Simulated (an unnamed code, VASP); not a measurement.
Given: the input of a run of VASP 6.6.1 on CuO.

Contents of INCAR:

```
  ALGO = Normal
  EDIFF = 1E-6
  ENCUT = 520
  GGA = PE
  ISIF = 2
  ISMEAR = -1
  LASPH = True
  LCHARG = False
  LREAL = False
  LWAVE = False
  NBANDS = 16
  NELM = 100
  PREC = Accurate
  SIGMA = 0.03
```

File KPOINTS:

```
k-points
0
Gamma
  6 6 6
```

File POSCAR:

```
CuO
1.0
    2.5525506100      0.0000000000      0.0000000000
    0.0000000000      2.5525506100      0.0000000000
    0.0000000000      0.0000000000      2.5525506100
Cu O
1 1
Direct
    0.0000000000      0.0000000000      0.0000000000
    0.5000000000      0.5000000000      0.5000000000
```

Potentials or basis: VASP PAW PBE potentials, release 64 (Cu, O).

Run with:

```bash
$ cat potpaw_PBE.64/Cu/POTCAR potpaw_PBE.64/O/POTCAR > POTCAR
$ mpirun -np 1 vasp_std > vasp.out
```

Q: Translate it to the unnamed code. Potentials there: all-electron LAPW, scalar-relativistic.

A: As run (the cutoff follows the program's own potentials):

input.yaml

```yaml
crystal:
  lattice:
    - [2.55255061, 0.0, 0.0]
    - [0.0, 2.55255061, 0.0]
    - [0.0, 0.0, 2.55255061]
  atoms:
    - { symbol: Cu, position: [0.0, 0.0, 0.0] }
    - { symbol: O, position: [0.5, 0.5, 0.5] }
kpoints:
  mp_grid: { grid: [6, 6, 6] }
scf:
  occupations: { method: fermi_dirac, width: 0.03 }
hamiltonian:
  xc: pbe
  pseudopotentials: { kind: all_electron, lapw: { basis_error: 0.002 } }
output:
  forces: true
  stress: true
  eigenvalues: true
```

Potentials or basis: all-electron LAPW, scalar-relativistic.

Launch:

```sh
$ dft run input.yaml --threads 1 --pin off --max-ram 3072MiB --backend cpu --events-out ev --progress --plain --runs-dir out
```

Both were run:

|  | VASP | unnamed code | unnamed code less VASP |
| --- | --- | --- | --- |
| gap on the k mesh at the Fermi level (eV) | none | none | - |
| pressure (GPa) | 21.3 | 21.0 | -0.25 |

A gap of «none» marks a metal or a gap that the smearing closes. The unnamed code ran all-electron here, so the differences hold the error of VASP's frozen core and of both bases.

Caveats: the k mesh is coarse (spacing up to 0.41 Å⁻¹), so the values aren't converged; so large a pressure means that the cell lies far from this level's equilibrium, or that cutoff or potentials fall short; an odd number of electrons without spin polarisation forces a metal; a magnetic or distorted state may lie lower; the run has no spin polarisation; semilocal functionals often make such compounds metallic where correlation or magnetic order opens a gap, which also shifts bond lengths; the k mesh is thin for a metal, which can move the energy by tens of meV per atom (unnamed code).

Run times:

|  | VASP | unnamed code |
| --- | --- | --- |
| wall time | not given | 5.3 s |
| run on | 1 core | 1 thread |
| processor | AMD EPYC 7R43 (Zen 3) | Arm Neoverse V2 |
| launch command | `mpirun -np 1 vasp_std > vasp.out` | `dft run input.yaml --threads 1 --pin off --max-ram 3072MiB --backend cpu --events-out ev --progress --plain --runs-dir out` |

Each run was timed once on a host shared with other jobs, which can slow it. A time includes anything else that the run computed. The unnamed code was a development build. These times show the scale of the cost.
